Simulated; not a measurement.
This log comes from an electronic-structure code, run on BeZnSe2 as one 4-atom ordering (R3m) on the zincblende lattice. The cell was relaxed with r2SCAN and then strained (isotropic +4.94 % on every length), with the atoms relaxed again with r2SCAN; k points keep the names of the unstrained zone.

The cell given to it:
```
CELL_PARAMETERS angstrom
2.00972 1.16031 6.59189
-2.00972 1.16031 6.59189
0.00000 -2.32063 6.59189
ATOMIC_POSITIONS crystal
Be 0.99860 0.99860 0.99860
Zn 0.49999 0.49999 0.49999
Se 0.37011 0.37011 0.37011
Se 0.88131 0.88131 0.88131
```

What the program printed (shortened):
```
scf.n_extra_bands = 5 over 23 filled bands (N_el = 46.0): the run solves 28 bands
Functional definition: HSE06
  parameter a = 0.25
  parameter omega = 0.11/bohr
  exchange = pbe_x - a*pbe_x_sr(omega) + a*exact_x_sr(omega)
  correlation = pbe_c
Crystal: 4 atoms, lattice volume = 92.230 Å³
Basis set: ecut = 420 eV, 1787 PW (Γ), FFT grids on a1−a3, a2−a3, a3
Symmetry: 6 space group operations
Space group: R3m (ITA 160)
k-points: 32 of 216 (time reversal used)
[warm-up without exact exchange]
SCF 1 stopped early in 3 iterations: F = -14352.558916 eV  dr2 = 4.12e-5
[exact exchange on]
Exchange kernel: α = 0.2500, screened, ω = 0.2079 Å⁻¹, Wigner–Seitz truncation, v(0) = 1046.7902 eV·Å³, q-mesh 6×6×6
SCF 2 stopped early in 7 iterations: F = -14355.899081 eV  dr2 = 4.41e-6
hybrid outer 1: dexx = +1.759e-2 eV, tail = 1.19e-4 eV
SCF 3 converged in 8 iterations: F = -14355.898925 eV  dr2 = 2.88e-10
hybrid outer 2: dexx = +1.707e-6 eV, tail = 5.39e-8 eV, Δε = 3.86e-3 eV, ΔF = 2.45e-3 eV/Å
NSCF: frozen V_eff on 8 k-points
Free energy (F): -14355.898925 eV
Fermi energy:    4.569820 eV
--- Per-component energies (eV) ---
  E_band       = -955.488217
  E_kinetic    = 379.576171
  E_local      = -7446.083209
  E_nonlocal   = -569.417300
  E_hartree    = 3521.327380
  E_xc         = -289.608666
  E_vxc        = -212.252858
  E_exx        = -180.578868
  E_paw        = -5606.019832
  E_vpaw       = 211.192880
  E_ewald      = -4163.583196
  E_core_change = -1.509860
--- Forces (eV/Å), atoms counted from 1 ---
  atom   1  Be      0.00000      0.00000    -0.02069
  atom   2  Zn      0.00000      0.00000      0.00297
  atom   3  Se      0.00000      0.00000    -0.10326
  atom   4  Se      0.00000      0.00000      0.12094
--- Stress (GPa, compression-positive) ---
       -7.094325       0.000000       0.000000
        0.000000      -7.094325       0.000000
        0.000000       0.000000      -7.654826
  P = ⅓ Tr σ = -7.2812 GPa (-72.812 kbar)
--- Band table (eV; the first three rows and the last of 32) ---
  k-point 0: bands = […, -0.5490, 3.5565, 3.5565, 4.3605, 4.5698, 4.5698, 7.2601, 8.5050, 10.5769, 10.5769, …]
  k-point 1: bands = […, -0.2967, 2.4569, 3.0522, 3.3061, 4.0933, 4.1857, 8.5240, 9.3692, 10.5438, 11.2472, …]
  k-point 2: bands = […, 0.1356, 1.1175, 1.3628, 2.8973, 3.2145, 3.5341, 9.2840, 9.5834, 10.5100, 12.2458, …]
  k-point 31: bands = […, 1.1383, 1.6970, 3.7415, 3.7415, 4.2978, 4.2978, 8.5670, 8.7533, 10.9033, 10.9033, …]
```

The file bands.tsv (bands near the Fermi energy, numbered from 0, rounded):
```tsv
# k_distance	band_18	band_19	band_20	band_21	band_22	band_23	band_24	band_25	band_26
# fermi_ev = 4.569820
# [0, 0, 0] at k_distance = 0.000000
# [-0.5, -0.5, -0.5] at k_distance = 0.476584
# [-0.5, -0.1873223663, -0.8126776337] at k_distance = 1.454137
# [-0.1873223663, 0.1873223663, -0.5] at k_distance = 1.790973
# [0, 0, -0.5] at k_distance = 2.376617
# [0, 0.3436611831, -0.3436611831] at k_distance = 2.937521
# [-0.3436611831, 0, -0.6563388169] at k_distance = 3.260128
# [-0.5, 0, -0.5] at k_distance = 3.748904
# levels_relative_to = fermi_ev
0.000	-1.013	-1.013	-0.209	0.000	0.000	2.690	3.935	6.007	6.007
0.477	-2.873	-0.828	-0.828	-0.272	-0.272	3.997	4.183	6.334	6.334
1.454	-4.303	-3.042	-2.850	-1.900	-1.482	4.690	5.197	7.091	7.568
1.791	-4.303	-3.042	-2.850	-1.900	-1.482	4.690	5.197	7.091	7.568
2.377	-4.325	-2.640	-2.406	-1.838	-1.329	4.564	5.038	6.409	7.241
2.938	-4.251	-3.238	-2.740	-1.959	-1.494	4.626	5.849	6.342	7.667
3.260	-4.251	-3.238	-2.740	-1.959	-1.494	4.626	5.849	6.342	7.667
3.749	-4.640	-2.232	-2.202	-0.949	-0.822	3.521	3.944	4.741	6.979
```
In order the rows are Γ, T, H₂, H₀, L, S₀, S₂, F.

**Question.** Which of these blocks stood in the input: relax, gw, phonons, dielectric, magnetization (spin_orbit)?

**Answer.** None of them. A single point prints forces and stress when the output block asks for them.

**Question.** Which k mesh was typed?

**Answer.** 6×6×6, Γ-centred.

**Question.** How were the bands filled?

**Answer.** Fixed occupations.

No spin polarisation and no zero-point or thermal motion; the cell was built from a prototype and may be hypothetical.

Spin-orbit coupling is left out.

The stress of a hybrid is loosely converged in these runs.

Run time: the HSE06 single point behind this (4 atoms in its input) needed 3.4 min of wall time on 4 threads (processor not recorded). The program was a development build.
